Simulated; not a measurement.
Method: DFT PBE, scalar-relativistic, plane waves, PAW. The screen uses 420 eV, coarse Γ-centred meshes (up to 0.6 Å⁻¹ on the start cell), Gaussian smearing of 0.2 eV, tolerances of 0.08 eV/Å and 0.8 GPa and 16 steps at most, with the symmetry of each start kept. No spin polarisation. Energies are free energies per atom, good to about 0.1 eV/atom between metallic cells, end volumes are rough, and groups of ends are read at 0.1 Å.

Two trial cells of LaSi2Ir2, not yet relaxed:

A.

```xyz
10
Lattice="4.5698 0.0000 0.0000 -2.2849 3.9575 0.0000 0.0000 0.0000 9.6982" Properties=species:S:1:pos:R:3 pbc="T T T"
La    0.0000    0.0000    2.4246
La    0.0000    0.0000    7.2737
Si    0.0000    2.6384    4.0475
Si    0.0000    2.6384    0.8016
Si    2.2849    1.3192    5.6507
Si    2.2849    1.3192    8.8966
Ir    2.2849    1.3192    2.4246
Ir    0.0000    2.6384    7.2737
Ir    0.0000    0.0000    0.0000
Ir    0.0000    0.0000    4.8491
```

B.

```xyz
5
Lattice="-2.0653 2.0653 5.4748 2.0653 -2.0653 5.4748 2.0653 2.0653 -5.4748" Properties=species:S:1:pos:R:3 pbc="T T T"
La    0.0000    0.0000    0.0000
Si    0.0000    2.0653    2.7374
Si    2.0653    0.0000    2.7374
Ir    0.0000    0.0000    6.7411
Ir    0.0000    0.0000    4.2086
```

Task: Compare their energies before and after the relaxation.

Result: As given, B is lower by 1.43 eV/atom. Relaxed, B is lower by 0.58 eV/atom, so the order holds. A goes from P6_3/mmc at 17.5 Å³/atom to P6_3/mmc at 20.8 Å³/atom and gains 0.96 eV/atom. B goes from I4/mmm at 18.7 Å³/atom to I4/mmm at 18.3 Å³/atom and gains 0.11 eV/atom. The closest pair in A goes from La–Ir at 2.42 Å to Si–Ir at 2.49 Å. The closest pair in B goes from Ir–Ir at 2.53 Å to Si–Ir at 2.43 Å. At the end: counting Si atoms around Ir and La (those within 1.25 times the shortest such distance or 1.15 times the sum of covalent radii; a plus sign parts nearer from farther groups; a slash parts the counts of unlike sites), A has La 6+6, Ir 2/6 and B has La 8, Ir 4.

Spin–orbit coupling, which can matter for Ir, is left out.

Cost: of two of the runs behind this (PBE cell relaxation; inputs of 5 to 10 atoms), the shorter took 62 s of wall time and the longer 4.2 min, on one thread of Intel Xeon at 2.5 GHz (Skylake/Cascade Lake). Launch command: `dft run input.yaml --threads 1 --pin off --max-ram 2560MiB --backend cpu --events-out ev --progress --plain --runs-dir out`. The hosts were shared with other jobs. The program was a development build.
